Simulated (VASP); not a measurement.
# LaBi2ClO4 with LDA: from relaxation to properties, part 2 of 5

Wanted: the relaxed cell of LaBi2ClO4 and its properties. The start is a computed cell from the Materials Project.

VASP 6.6.1, plane waves and PAW; the level of theory is named at each step.

So far, gap on the k-mesh (eV): step 2 (relaxing cell and atoms (LDA)) 1.13. The relaxed cell has a = 3.900, c = 8.865 Å (conventional setting).

### Step 3. Second relaxation

Level of this step: LDA; plane waves and PAW (La, Bi_d, Cl, O) (VASP).

The basis stayed that of the start cell while the cell moved. A rerun from the cell reached resets it; the error of the finite cutoff stays.

INCAR reads:

```
SYSTEM = LaBi2ClO4
PREC = Accurate
ENCUT = 520
EDIFF = 1E-06
NELM = 100
ISMEAR = 0
SIGMA = 0.05
LREAL = .FALSE.
ALGO = Normal
GGA = CA
NBANDS = 44
LASPH = .TRUE.
LORBIT = 11
LWAVE = .FALSE.
LCHARG = .FALSE.
KPAR = 4
IBRION = 2
NSW = 60
ISIF = 3
EDIFFG = -0.01
```

POSCAR reads:

```
LaBi2ClO4
1.0
    3.8999893942      0.0000000000      0.0000000000
    0.0000000000      3.8999893942      0.0000000000
    0.0000000000      0.0000000000      8.8648905184
La Bi Cl O
1 2 1 4
Direct
    0.0000000000      0.0000000000      0.0000000000
    0.5000000000      0.5000000000      0.2896771755
    0.5000000000      0.5000000000      0.7103228245
    0.0000000000      0.0000000000      0.5000000000
    0.0000000000      0.5000000000      0.1683454961
    0.0000000000      0.5000000000      0.8316545039
    0.5000000000      0.0000000000      0.1683454961
    0.5000000000      0.0000000000      0.8316545039
```

KPOINTS reads:

```
Automatic mesh
0
Gamma
6 6 3
0 0 0
```

PAW data sets: La, Bi_d, Cl and O (LDA family, release 64).

Command:

```console
> mpirun -np 4 vasp_std
```

What it wrote:

```text
[... set-up lines as in an earlier step ...]
 entering main loop
       N       E                     dE             d eps       ncg     rms          rms(c)
DAV:   1     0.925443124783E+03    0.92544E+03   -0.33578E+04  1884   0.234E+03
DAV:   2     0.158368537935E+03   -0.76707E+03   -0.72800E+03  1828   0.548E+02
DAV:   3    -0.394699962084E+02   -0.19784E+03   -0.18300E+03  2296   0.252E+02
DAV:   4    -0.653920405682E+02   -0.25922E+02   -0.25629E+02  2744   0.910E+01
DAV:   5    -0.665437352640E+02   -0.11517E+01   -0.11491E+01  2916   0.193E+01    0.169E+01
DAV:   6    -0.565017194881E+02    0.10042E+02   -0.58788E+01  2992   0.606E+01    0.658E+00
DAV:   7    -0.565506376938E+02   -0.48918E-01   -0.10048E+01  2576   0.204E+01    0.446E+00
DAV:   8    -0.564309783268E+02    0.11966E+00   -0.26807E+00  2840   0.110E+01    0.188E+00
DAV:   9    -0.563299019102E+02    0.10108E+00   -0.82135E-01  3152   0.584E+00    0.685E-01
DAV:  10    -0.563273579893E+02    0.25439E-02   -0.12484E-01  2820   0.229E+00    0.361E-01
DAV:  11    -0.563274334766E+02   -0.75487E-04   -0.14040E-02  2644   0.702E-01    0.113E-01
DAV:  12    -0.563274439759E+02   -0.10499E-04   -0.22105E-03  3100   0.283E-01    0.498E-02
DAV:  13    -0.563274657607E+02   -0.21785E-04   -0.16525E-04  2608   0.812E-02    0.273E-02
DAV:  14    -0.563274578562E+02    0.79045E-05   -0.55091E-05  2900   0.443E-02    0.829E-03
DAV:  15    -0.563274579915E+02   -0.13528E-06   -0.10790E-05  2384   0.163E-02    0.229E-03
DAV:  16    -0.563274580448E+02   -0.53371E-07   -0.67736E-07  1592   0.102E-02
   1 F= -.56327458E+02 E0= -.56327458E+02  d E =-.563275E+02
 curvature:   0.00 expect dE= 0.000E+00 dE for cont linesearch  0.000E+00
 trial: gam= 0.00000 g(F)=  0.121E-05 g(S)=  0.114E-05 ort = 0.000E+00 (trialstep = 0.100E+01)
 search vector abs. value=  0.235E-05
 reached required accuracy - stopping structural energy minimisation
```

The job ended after 96 s (4 MPI ranks of AMD EPYC 7R43, shared host; peak memory 1 GiB).

Parts of OUTCAR (step 3):

```text
  LATTYP: Found a simple tetragonal cell.
 ALAT       =     3.8999893942
 C/A-ratio  =     2.2730550323

The static configuration has the point symmetry D_4h.

 Found     20 irreducible k-points:

   ENCUT  =  520.0 eV  38.22 Ry    6.18 a.u.   7.25  7.25 16.48*2*pi/ulx,y,z

   NELECT =      72.0000    total number of electrons

 E-fermi :   5.6003

 k-point     1 :       0.0000    0.0000    0.0000
  band No.  band energies     occupation
    ...
     32       4.2911      2.00000
     33       4.3162      2.00000
     34       4.9608      2.00000
     35       4.9608      2.00000
     36       5.0222      2.00000
     37       6.4995      0.00000
     38       9.4439      0.00000
     39      10.9926      0.00000
     40      10.9926      0.00000
     41      11.0072      0.00000
    ...

 k-point     2 :       0.1667    0.0000    0.0000
  band No.  band energies     occupation
    ...
     32       4.1633      2.00000
     33       4.5114      2.00000
     34       4.7764      2.00000
     35       4.8533      2.00000
     36       5.2005      2.00000
     37       7.4674      0.00000
     38       9.4422      0.00000
     39      10.3622      0.00000
     40      10.9602      0.00000
     41      10.9934      0.00000
    ...

  Total        0.0065996      0.0065996      0.0100955      0.0000000     -0.0000000      0.0000000
  in kB        0.0784197      0.0784197      0.1199605      0.0000000     -0.0000000      0.0000000
  external PRESSURE =       0.0922666 kB  Pullay stress =       0.0000000 kB

  energy-cutoff  :      520.00
  volume of cell :      134.83
      direct lattice vectors                 reciprocal lattice vectors
     3.899989394  0.000000000  0.000000000     0.256410954  0.000000000  0.000000000
     0.000000000  3.899989394  0.000000000     0.000000000  0.256410954  0.000000000
     0.000000000  0.000000000  8.864890518     0.000000000  0.000000000  0.112804552

 POSITION                                       TOTAL-FORCE (eV/Angst)
 -----------------------------------------------------------------------------------
      0.00000      0.00000      0.00000        -0.000000     -0.000000      0.000000
      1.94999      1.94999      2.56796        -0.000000      0.000000      0.002170
      1.94999      1.94999      6.29693        -0.000000      0.000000     -0.002170
      0.00000      0.00000      4.43245        -0.000000     -0.000000      0.000000
      0.00000      1.94999      1.49236         0.000000     -0.000000      0.001982
      0.00000      1.94999      7.37253        -0.000000     -0.000000     -0.001982
      1.94999      0.00000      1.49236         0.000000     -0.000000      0.001982
      1.94999      0.00000      7.37253        -0.000000     -0.000000     -0.001982
 -----------------------------------------------------------------------------------
    total drift:                                0.000000      0.000000      0.000000

  FREE ENERGIE OF THE ION-ELECTRON SYSTEM (eV)
  ---------------------------------------------------
  free  energy   TOTEN  =       -56.3274580448 eV

  energy  without entropy=      -56.3274580448  energy(sigma->0) =      -56.32745804

 total charge
# of ion       s       p       d       f       tot
--------------------------------------------------
    1        2.042   5.718   0.628   0.278   8.666
    2        1.597   0.964  10.038   0.000  12.598
    3        1.597   0.964  10.038   0.000  12.598
    4        1.595   3.488   0.000   0.000   5.083
    5        1.560   3.436   0.000   0.000   4.996
    6        1.560   3.436   0.000   0.000   4.996
    7        1.560   3.436   0.000   0.000   4.996
    8        1.560   3.436   0.000   0.000   4.996
--------------------------------------------------
tot         13.073  24.877  20.703   0.278  58.931

[... 5 parts as in an earlier step ...]

[... 6 further parts left out ...]
```

Little changed from the start: no atom moved by 0.005 Å and no cell edge by 0.1 %.

Numbers from this step:

| Item | Value |
| --- | --- |
| free energy (TOTEN) | -56.3275 eV |
| Fermi energy | 5.600 eV |
| pressure | 0.009227 GPa |
| SCF cycles over all ionic steps | 16 |
| gap on the k-mesh | 1.132 eV |
| least direct gap on the k-mesh | 1.477 eV |

It ends with a largest force of 0.002 eV/Å and a pressure of 0.01 GPa. The volume moved by under 0.01 %: the run met its threshold at the first step.

### Step 4. Single point with fields (LDA)

A single point on the relaxed cell gives a clean self-consistent state, with density, ELF and potential written out.

INCAR, as its differences from that of step 3:

```diff
@@ -14,7 +14,5 @@
 LWAVE = .FALSE.
-LCHARG = .FALSE.
-KPAR = 4
-IBRION = 2
-NSW = 60
-ISIF = 3
-EDIFFG = -0.01
+LCHARG = .TRUE.
+ISIF = 2
+LELF = .TRUE.
+LVHAR = .TRUE.
```

POSCAR is that of step 3.

KPOINTS is that of step 3.

Command:

```console
> mpirun -np 4 vasp_std
```

What it wrote:

```text
[banner, memory and clock lines left out]
running    4 mpi-ranks, on    1 nodes
 distrk:  each k-point on    4 cores,    1 groups
 distr:  one band on    1 cores,    4 groups

 POSCAR found type information on POSCAR LaBiClO
 POSCAR found :  4 types and       8 ions
 LDA part: xc-table for (Slater(with rela. corr.)+CA(PZ))
 , standard interpolation
 POSCAR, INCAR and KPOINTS ok, starting setup
 FFT: planning ... GRIDC
 FFT: planning ... GRID_SOFT
 FFT: planning ... GRID
 WAVECAR not read
 entering main loop
       N       E                     dE             d eps       ncg     rms          rms(c)
DAV:   1     0.925443124776E+03    0.92544E+03   -0.33578E+04  1884   0.234E+03
DAV:   2     0.158368537937E+03   -0.76707E+03   -0.72800E+03  1828   0.548E+02
DAV:   3    -0.394699962107E+02   -0.19784E+03   -0.18300E+03  2296   0.252E+02
DAV:   4    -0.653920405680E+02   -0.25922E+02   -0.25629E+02  2744   0.910E+01
DAV:   5    -0.665437352644E+02   -0.11517E+01   -0.11491E+01  2916   0.193E+01    0.169E+01
DAV:   6    -0.565017194886E+02    0.10042E+02   -0.58788E+01  2992   0.606E+01    0.658E+00
DAV:   7    -0.565506376942E+02   -0.48918E-01   -0.10048E+01  2576   0.204E+01    0.446E+00
DAV:   8    -0.564309783273E+02    0.11966E+00   -0.26807E+00  2840   0.110E+01    0.188E+00
DAV:   9    -0.563299019106E+02    0.10108E+00   -0.82135E-01  3152   0.584E+00    0.685E-01
DAV:  10    -0.563273579895E+02    0.25439E-02   -0.12484E-01  2820   0.229E+00    0.361E-01
DAV:  11    -0.563274334768E+02   -0.75487E-04   -0.14040E-02  2644   0.702E-01    0.113E-01
DAV:  12    -0.563274439764E+02   -0.10500E-04   -0.22105E-03  3100   0.283E-01    0.498E-02
DAV:  13    -0.563274657610E+02   -0.21785E-04   -0.16525E-04  2608   0.812E-02    0.273E-02
DAV:  14    -0.563274578565E+02    0.79045E-05   -0.55091E-05  2900   0.443E-02    0.829E-03
DAV:  15    -0.563274579919E+02   -0.13535E-06   -0.10790E-05  2384   0.163E-02    0.229E-03
DAV:  16    -0.563274580452E+02   -0.53357E-07   -0.67737E-07  1592   0.102E-02
   1 F= -.56327458E+02 E0= -.56327458E+02  d E =-.380454E-12
```

Elapsed: 1.7 min, on 4 MPI ranks; peak memory 0.63 GiB; 6.7 min of CPU time.

Parts of OUTCAR (step 4):

```text
The static configuration has the point symmetry D_4h.

 Found     20 irreducible k-points:

   NELECT =      72.0000    total number of electrons

 E-fermi :   5.6003

  Total        0.0065995      0.0065995      0.0100954      0.0000000     -0.0000000      0.0000000
  in kB        0.0784191      0.0784191      0.1199591      0.0000000     -0.0000000      0.0000000
  external PRESSURE =       0.0922658 kB  Pullay stress =       0.0000000 kB

 POSITION                                       TOTAL-FORCE (eV/Angst)
 -----------------------------------------------------------------------------------
      0.00000      0.00000      0.00000        -0.000000     -0.000000      0.000000
      1.94999      1.94999      2.56796        -0.000000      0.000000      0.002170
      1.94999      1.94999      6.29693         0.000000      0.000000     -0.002170
      0.00000      0.00000      4.43245        -0.000000     -0.000000      0.000000
      0.00000      1.94999      1.49236        -0.000000     -0.000000      0.001982
      0.00000      1.94999      7.37253        -0.000000     -0.000000     -0.001982
      1.94999      0.00000      1.49236         0.000000     -0.000000      0.001982
      1.94999      0.00000      7.37253        -0.000000     -0.000000     -0.001982
 -----------------------------------------------------------------------------------
    total drift:                                0.000000      0.000000      0.000000

  FREE ENERGIE OF THE ION-ELECTRON SYSTEM (eV)
  ---------------------------------------------------
  free  energy   TOTEN  =       -56.3274580452 eV

  energy  without entropy=      -56.3274580452  energy(sigma->0) =      -56.32745805

[... 16 parts as in an earlier step ...]
```

Numbers from this step:

| Item | Value |
| --- | --- |
| SCF cycles | 16 |

Valence electrons inside each PAW sphere by angular momentum. Sphere charges, by row:

```csv
atom,s (e),p (e),d (e),f (e),tot (e)
La1,2.042,5.718,0.628,0.278,8.666
Bi2,1.597,0.964,10.04,0,12.6
Bi3,1.597,0.964,10.04,0,12.6
Cl4,1.595,3.488,0,0,5.083
O5,1.56,3.436,0,0,4.996
O6,1.56,3.436,0,0,4.996
O7,1.56,3.436,0,0,4.996
O8,1.56,3.436,0,0,4.996
```

Electrostatic potential energy in the ac plane at fractional y = 0.000, with atoms of La and Cl and O within 0.2 Å of it. With pseudopotentials it is smooth inside the atoms' cores, unlike the true potential.

Ten even steps from '0' (-95 eV) to '9' (6 eV), each cell a mean:
```
00368999998520
34689999999753
78899866799987
99999644489999
99999744589999
99999988899999
99999999999999
99999999999999
99999999999999
78999999999998
23699999999853
00489999999730
01589999999841
56899999999975
99999999999999
99999999999999
99999999999999
99999999999999
99999865699999
99999644489999
88999754589998
56789988899876
01478999998631
00268999998510
```
Columns run along a (3.9 Å; values clipped at the 3rd and 97th percentile), rows up along c (8.9 Å). Atoms in or near the plane, at fractional coordinates: La at (0.00, 0.00), Cl at (0.00, 0.50), O at (0.50, 0.17), O at (0.50, 0.83).

Valence density in the ac plane at fractional y = 0.000, with atoms of La and Cl and O within 0.2 Å of it. It is the smooth field of the valence electrons, not physical close to the nuclei.

Ten steps, logarithmic in the rise over the least value, from '0' (0.0 e/Å³) to '9' (7.3 e/Å³), each cell a mean:
```
56654222234666
66543445434566
54434678754344
22235799974222
00124799864210
00013566642100
00001233321000
10000111110001
32211000001123
55431000012345
66642100013566
36653100024565
56653100023566
66532100012456
44321000001234
11110000000111
00001122211000
00012445432100
00124688753100
11135899974211
33335789864333
66544566644456
66653333334566
35664211124665
```
Columns run along a (3.9 Å), rows up along c (8.9 Å). Atoms in or near the plane, at fractional coordinates: La at (0.00, 0.00), Cl at (0.00, 0.50), O at (0.50, 0.17), O at (0.50, 0.83).

ELF in the ac plane at fractional y = 0.000, with atoms of La and Cl and O within 0.2 Å of it. It is the smooth field of the valence electrons, not physical close to the nuclei.

Ten even steps from '_' (0.01) to '@' (0.87), each cell a mean:
```
**%%@@%%==....::....++@@@@##
@@@@%%++::==##%%##--::**@@@@
%%##==::++@@@@@@@@%%==::++##
::....--%%@@##++%%@@##::....
____..==%%@@%%**%%@@##--____
______--**%%@@@@%%##++::____
________::==++++++--..______
::..________......______..::
%%##++--..__________..--**##
@@@@@@##==..______::++%%@@@@
%%@@@@@@##--____..==%%@@@@@@
==##@@@@%%==____..++@@@@@@**
**%%@@@@%%--____..++%%@@@@##
@@@@@@%%**::______--##@@@@@@
@@@@%%++::__________--**%%@@
++==::..______________..--++
________..::------..________
______..==**##%%##**--..____
____..==##@@@@%%@@@@##--____
____..==%%@@##++%%@@##--____
++==::::##@@%%##@@@@++::::==
@@@@##----##@@@@%%**::==%%@@
%%@@@@##--::==++--::==%%@@@@
==##@@@@++________..**@@@@**
```
Columns run along a (3.9 Å), rows up along c (8.9 Å). Atoms in or near the plane, at fractional coordinates: La at (0.00, 0.00), Cl at (0.00, 0.50), O at (0.50, 0.17), O at (0.50, 0.83).

In this run the pressure is 0.01 GPa, small enough to go on.

[end of part 2 of 5]

[Lines on the potential files, build, host, timing and source positions are cut from VASP's logs without a mark.]

[Logs are printed without paths, hosts, clocks, repeated set-up lines and the standing remarks that a program may print on its own settings, such as how far it seeks lower states.]

[Hosts, paths, dates, database ids (printed as entryN), source tags and the programs' standing remarks are cut or masked in the printed files.]

[A measured line is paired with the nearest computed mode of its activity, which favours agreement.]

[In band tables of VASP the shares of atoms and orbitals are scaled to a sum of 1 inside the atoms' spheres.]
